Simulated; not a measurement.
**Fe started on a Ga site in wurtzite GaN, 96 atoms, charge 0**

All numbers come from an electronic-structure code (PAW, plane waves, no spin–orbit coupling) at the single k point (¼, ¼, ¼) without its symmetry partners. The atoms were relaxed with PBEsol in a fixed cell; other functionals are single points on those atoms unless said otherwise. The valence top and gap of the host come from its small cell on a dense mesh, with the band extrema sought between the mesh points, lined up by the mean potential, PBEsol gap 1.87 eV, r²SCAN gap 2.35 eV.

Cell: a = 9.548 Å, b = 11.025 Å, c = 10.371 Å, α = 90.00°, β = 90.00°, γ = 90.00°.

Nearest atoms after relaxation, from the placed atom (for vacancies from the middle of the vacant sites): N at 1.95 Å, N at 1.95 Å, N at 1.95 Å, N at 1.96 Å, Ga at 3.18 Å, Ga at 3.18 Å, Ga at 3.18 Å, Ga at 3.18 Å.

Chemical potentials μ are those of reference phases of the elements at zero temperature by the same functional (the usual solids, diamond for C, grey Sn, and the molecules H2, N2, O2, F2, Cl2, Br2 and S8).

| functional | E(defect) − E(host) − Σ nμ + q·E_VBM (eV) | monopole (eV) | alignment (eV) | formation energy at E_F = VBM (eV) | moment (μB) | wall time, shared host |
| --- | --- | --- | --- | --- | --- | --- |
| PBEsol | 2.24 | 0.00 | 0.00 | 2.24 | 5.0 | 9.7 s on NVIDIA GB300 (relaxation) |
| r²SCAN | 1.57 | 0.00 | 0.00 | 1.57 | 5.0 | 10 s on NVIDIA GB300 |

r²SCAN one-electron levels near the gap (the ten most localised at most), from the host's valence top:

```csv
level (eV),spin,filling,atoms sharing it,element of the atom with most weight
-0.29,up,1.00,47.6,spread
-0.28,down,1.00,61.1,spread
-0.19,down,1.00,59.4,spread
-0.03,up,1.00,8.4,Fe
0.08,up,1.00,12.8,Fe
0.14,up,1.00,13.0,Fe
2.26,down,0.00,1.5,Fe
2.27,down,0.00,1.5,Fe
```

All elements are taken at their own reference at once; growth conditions shift these energies, within the limits that competing phases set.

One k point and a cell of this size can leave errors of several tenths of an eV in such numbers.
